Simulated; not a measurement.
Computed with DFT PBE, scalar-relativistic, plane waves, PAW. Settings: cutoff 420 eV, Γ-centred meshes spaced at most about 0.3 Å⁻¹, and about 0.25 Å⁻¹ or finer for metals (2π included), Gaussian smearing. Spin is collinear in cells that carry moments; the others ran without spin or lost their moments.

All energies are static (0 K, no zero-point motion).

Two relaxed structures of VGa₂N₂:

A. (opposed moments near 0.7 μB on the magnetic atoms; signs in the order of the file 0 0 0 0 + − 0 0 0 0)

```yaml
crystal:
  lattice:
    - [2.93353, 0.00000, 0.00000]
    - [-1.46677, 2.54051, 0.00000]
    - [0.00000, 0.00000, 16.82509]
  atoms:
    - { symbol: Ga, position: [0.33333, 0.66667, 0.34138] }
    - { symbol: Ga, position: [0.66667, 0.33333, 0.15862] }
    - { symbol: Ga, position: [0.33333, 0.66667, 0.84138] }
    - { symbol: Ga, position: [0.66667, 0.33333, 0.65862] }
    - { symbol: V, position: [0.00000, 0.00000, 0.00000] }
    - { symbol: V, position: [0.00000, 0.00000, 0.50000] }
    - { symbol: N, position: [0.33333, 0.66667, 0.06939] }
    - { symbol: N, position: [0.66667, 0.33333, 0.43061] }
    - { symbol: N, position: [0.33333, 0.66667, 0.56939] }
    - { symbol: N, position: [0.66667, 0.33333, 0.93061] }
```

B. (no moments)

```yaml
crystal:
  lattice:
    - [2.62583, 0.00000, 0.00000]
    - [0.00000, 2.62583, 0.00000]
    - [0.00000, 0.00000, 9.07784]
  atoms:
    - { symbol: V, position: [0.00000, 0.00000, 0.00000] }
    - { symbol: Ga, position: [0.50000, 0.50000, 0.66328] }
    - { symbol: Ga, position: [0.50000, 0.50000, 0.33672] }
    - { symbol: N, position: [0.50000, 0.50000, 0.11882] }
    - { symbol: N, position: [0.50000, 0.50000, 0.88118] }
```

Task: Which would you expect to be lower, and how large is the difference?

Result: A is lower, by 238 meV/atom. A has space group P-3m1 (No. 164), 12.5 Å³/atom and no gap on its mesh; B has space group P4/mmm (No. 123), 12.5 Å³/atom and no gap. Counting N atoms around Ga and V (those within 1.25 times the shortest such distance or 1.15 times the sum of covalent radii, 1.27 where that leaves under three), A has V 6, Ga 3 and B has V 8, Ga 1. Their magnetic states differ too, which can make part of the margin. Both come from invented guesses.

No dispersion correction is applied, so the spacing and binding between layers, chains or molecules are poorly described (P-3m1), and this can change margins and order among such cells. Another magnetic order may lie lower. Cells relaxed within their symmetry can be saddle points.
